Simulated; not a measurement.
An input:

```yaml
crystal:
  lattice:
    - [2.569259227, 0.0, 0.0]
    - [-1.2846296135, 2.2250437595, 0.0]
    - [0.0, 0.0, 8.3912006354]
  atoms:
    - { symbol: Cr, position: [0.0, 0.0, 0.0] }
    - { symbol: Cr, position: [0.0, 0.0, 0.5] }
    - { symbol: Cr, position: [0.3333333333, 0.6666666667, 0.25] }
    - { symbol: Cr, position: [0.6666666667, 0.3333333333, 0.75] }
hamiltonian:
  xc: pbesol
  pseudopotentials:
    kind: paw
    paw:
      Cr: "pseudopotentials/Cr.paw"
basis:
  ecutwfc: 420
  fft_grid_basis: typed
kpoints:
  mp_grid: { grid: [14, 14, 4], shift: [0, 0, 0] }
magnetization:
  spin_polarized: false
scf:
  occupations: { method: fermi_dirac, width: 0.1 }
relax:
  max_steps: 60
  f_tol: 0.01
  cell: {}
output:
  write_density: true
  write_potential: true
  elf: true
  volumetric_format: npy
```

Output

```
Warning: the record states the generating functional pbe (its physics header spells it `PBE`), which answers neither for hamiltonian.xc's functional nor for the pbesol family's — results may be inconsistent (PPs are generated against a specific XC)
Engine: dft, x86_64-unknown-linux-gnu
Pseudopotentials: kind: paw
Pseudopotential: Cr, paw, valence charge 14, recommended cutoff 420 eV (normal) 
Functional definition: PBEsol
  exchange = pbesol_x
  correlation = pbesol_c
Crystal: 4 atoms, lattice volume = 47.970 Å³
Basis set: ecut = 420 eV, 959 PW (Γ), exchange–correlation on 36×36×120 points (8 copies of the dense FFT grid, shifted against one another)
Bands: 34, of which v1, the nominal top of the filled ones, is band 28 counted from 1 (27 counted from 0)
Symmetry: 24 space group operations
Space group: P63/mmc (ITA 194), of the structure as read, at distance tolerance 3.6e-5 Å
k-points: 72 of 784
Non-local potential: Cr, projectors of the file, l = 0: 3, l = 1: 2, l = 2: 3, l = 3: 1
PAW form: soft (Blöchl's): semilocal exchange-correlation on the pseudo side does not see the compensation charge
PAW frozen core: Cr, regenerated for the run's functional, and the local potential with it (the file was generated under x = pbe(κ = 0.804, μ = 0.2195149727645171), c = pbe(β = 0.06672455060314922))
PAW one-centre angular grid: Cr, 590 points (default); XC on 64 Gauss nodes
Initial density: superposition of atomic densities (neutral atoms: chi_scale 0, normalization atom), corrected by the library's trained network
Initial wavefunctions: pseudopotential atomic-orbital guess
Functional: x = pbesol(κ = 0.804, μ = 0.12345679012345678), c = pbesol(β = 0.046)
SCF iter   1: F=—  HF=-13395.102745 eV  |F-HF|=—  |Δ(HF+E_count)|=         —  Δρ=6.82e-3  dr2=7.61e-3  ethr=1.77e-3  ⟨swp⟩=4.5  Hψ=15553  notcnv=0
automatic band count: the SCF goes on with 40 bands, as 34 were too few: the levels above may hold too much charge
SCF iter   2: F=—  HF=-13395.101118 eV  |F-HF|=—  |Δ(HF+E_count)|=   1.63e-3  Δρ=3.34e-3  dr2=2.12e-3  ethr=1.36e-5  ⟨swp⟩=2.0  Hψ=4554  notcnv=0
SCF iter   3: F=—  HF=-13395.100921 eV  |F-HF|=—  |Δ(HF+E_count)|=   1.97e-4  Δρ=7.89e-4  dr2=1.03e-4  ethr=3.79e-6  ⟨swp⟩=1.7  Hψ=3272  notcnv=0
SCF iter   4: F=—  HF=-13395.100919 eV  |F-HF|=—  |Δ(HF+E_count)|=   2.33e-6  Δρ=1.50e-4  dr2=8.07e-6  ethr=1.84e-7  ⟨swp⟩=2.0  Hψ=4942  notcnv=0
SCF iter   5: F=—  HF=-13395.100956 eV  |F-HF|=—  |Δ(HF+E_count)|=   3.74e-5  Δρ=3.35e-5  dr2=3.11e-7  ethr=1.44e-8  ⟨swp⟩=2.0  Hψ=3682  notcnv=0
SCF iter   6: F=-13395.100956 eV  HF=-13395.100956 eV  |F-HF|=1.00e-8  |Δ(HF+E_count)|=   2.33e-8  Δρ=7.06e-6  dr2=1.28e-8  ethr=1.79e-10  ⟨swp⟩=7.0  Hψ=13397  notcnv=0
SCF 1 converged in 6 iterations: F = -13395.100956 eV  dr2 = 1.28e-8
relax step   1: F+E_penalty+E_count = -13395.10095625 eV  Δ(F+E_penalty+E_count) = +0.000e0 eV  max|allowed force component| = 8.095e-17 eV/Å  Δτ_max = 0.0000 Å  P = -10.450 GPa  Ω = 47.970 Å³  (6 SCF iters, dr2 threshold 1.00e-7 eV, accepted)
...
SCF converged after 6 iterations
Free energy (F): -13395.241080 eV
Harris-Foulkes:  -13395.241080 eV  (|F-HF|=3.64e-12)
Internal energy: -13395.035730 eV  (E = F + TS)
E sigma→0 (E₀):  -13395.138405 eV
Entropy (-TS):   -0.205350 eV (-51.338 meV/atom)
Fermi energy:    19.236666 eV
--- Per-component energies (eV) ---
  E_band       = -565.710697
  E_kinetic    = 1377.466125
  E_local      = -4701.765682  (includes V_loc(G=0)·N_el)
  E_nonlocal   = 323.217137
  E_hartree    = 2053.695197
  E_xc         = -557.104887
  E_vxc        = -713.886779  (∫ρ·V_xc dr)
  E_paw        = -4669.955555  (= ΣΔE_a)
  E_vpaw       = -958.133296  (= ΣTr[D̂ρ^β])
  E_aug_tail   = 0.001409  (compensation charges beyond the density's cutoff)
  E_ewald      = -7221.229472
  E_core_change = 0.639998  (= ΣΔE_core)
  E_smearing   = -0.205350  (= −TS)
  E_closure    = 0.000000  (closes the sum)
  Σ components = -13395.241080   (vs F -13395.241080, Δ=0.00e0)
--- Forces (eV/Å), atoms counted from 1 ---
  atom   1  Cr    -0.00000000     0.00000000     0.00000000
  atom   2  Cr    -0.00000000     0.00000000     0.00000000
  atom   3  Cr    -0.00000000     0.00000000     0.00000000
  atom   4  Cr     0.00000000    -0.00000000    -0.00000000
  max |Σ_I F_I| component: 4.63e-18 eV/Å
--- Stress (GPa, compression-positive) ---
        0.001120       0.000000       0.000000
        0.000000       0.001120      -0.000000
        0.000000      -0.000000       0.003503
  P = ⅓ Tr σ = 0.0019 GPa (0.019 kbar)
--- Band table (eV; the first three rows and the last of 72) ---
  k-point 0: bands = ["-52.0577", "-51.9898", "-51.9715", "-51.9027", "-23.8703", "-23.4773", "-23.4667", "-23.0603", "-22.9574", "-22.9574", "-22.9258", "-22.9258", "-22.9048", "-22.9048", "-22.8729", "-22.8729", "11.5069", "13.5470", "13.5498", "15.0536", "17.6605", "17.6824", "18.1445", "18.7570", "18.7570", "18.8547", "18.8547", "19.0364", "19.0364", "19.1556", "19.1556", "19.2251", "20.4175", "20.4175", "20.8796", "20.8796", "21.1320", "21.1320", "21.6598", "21.6598"]
  k-point 1: bands = ["-52.0519", "-52.0114", "-51.9497", "-51.9086", "-23.8405", "-23.6260", "-23.3161", "-23.0922", "-22.9544", "-22.9544", "-22.9341", "-22.9341", "-22.8964", "-22.8964", "-22.8760", "-22.8760", "11.6551", "12.7493", "14.3026", "15.0054", "17.7705", "17.7973", "18.0902", "18.7823", "18.7823", "18.8651", "18.8651", "18.9102", "19.0203", "19.0203", "19.1190", "19.1190", "20.4734", "20.4734", "20.7729", "20.7729", "21.2562", "21.2562", "21.6027", "21.6027"]
  k-point 2: bands = ["-52.0356", "-52.0356", "-51.9252", "-51.9252", "-23.7550", "-23.7550", "-23.1824", "-23.1824", "-22.9460", "-22.9460", "-22.9460", "-22.9460", "-22.8845", "-22.8845", "-22.8845", "-22.8845", "12.0851", "12.0851", "14.7981", "14.7981", "17.9470", "17.9470", "18.2676", "18.2676", "18.8401", "18.8401", "18.8401", "18.8401", "19.0450", "19.0450", "19.0450", "19.0450", "20.6102", "20.6102", "20.6102", "20.6102", "21.4504", "21.4504", "21.4504", "21.4504"]
  k-point 71: bands = ["-51.7936", "-51.7936", "-51.7732", "-51.7732", "-23.6862", "-23.6862", "-23.6317", "-23.6317", "-23.5183", "-23.5183", "-23.4574", "-23.4574", "-23.2520", "-23.2520", "-23.2118", "-23.2118", "16.2838", "16.2838", "16.7546", "16.7546", "16.9657", "16.9657", "17.1699", "17.1699", "18.1028", "18.1028", "18.1805", "18.1805", "19.5228", "19.5228", "20.2700", "20.2700", "21.3834", "21.3834", "21.6473", "21.6473", "26.5612", "26.5612", "27.5500", "27.5500"]
--- Relaxed structure (8 steps of the walk, 7 accepted, 2 SCFs on fresh bases) ---
  F+E_penalty+E_count = -13395.24108013 eV   max|allowed force component| = 3.701e-17 eV/Å   (the final SCF, on the basis selected at the relaxed cell)
  cell:  # Å, volume = 45.9263 Å³
    - [2.4730684376909977, 1.7874100425257659e-34, 0.0]
    - [-1.2365342188454989, 2.1417400923378964, 0.0]
    - [0.0, 0.0, 8.670787893261355]
  atoms:
    - { symbol: Cr, position: [-2.7176159836395593e-34, 2.4434304789032973e-34, 8.487377134252577e-36] }
    - { symbol: Cr, position: [-2.4587777294353906e-34, 7.122915418205183e-35, 0.5000000000000001] }
    - { symbol: Cr, position: [0.3333333333333333, 0.6666666666666667, 0.25000000000000006] }
    - { symbol: Cr, position: [0.6666666666666667, 0.3333333333333333, 0.7500000000000001] }
```

Launched by

```sh
dft run input.yaml --threads 2 --pin off --max-ram 5120MiB --backend cpu --events-out ev --progress --plain --runs-dir out
```

On 2 threads of Intel(R) Xeon(R) Platinum 8488C (Sapphire Rapids) (shared host) this took about 25 s of wall time and 47 s of CPU time.
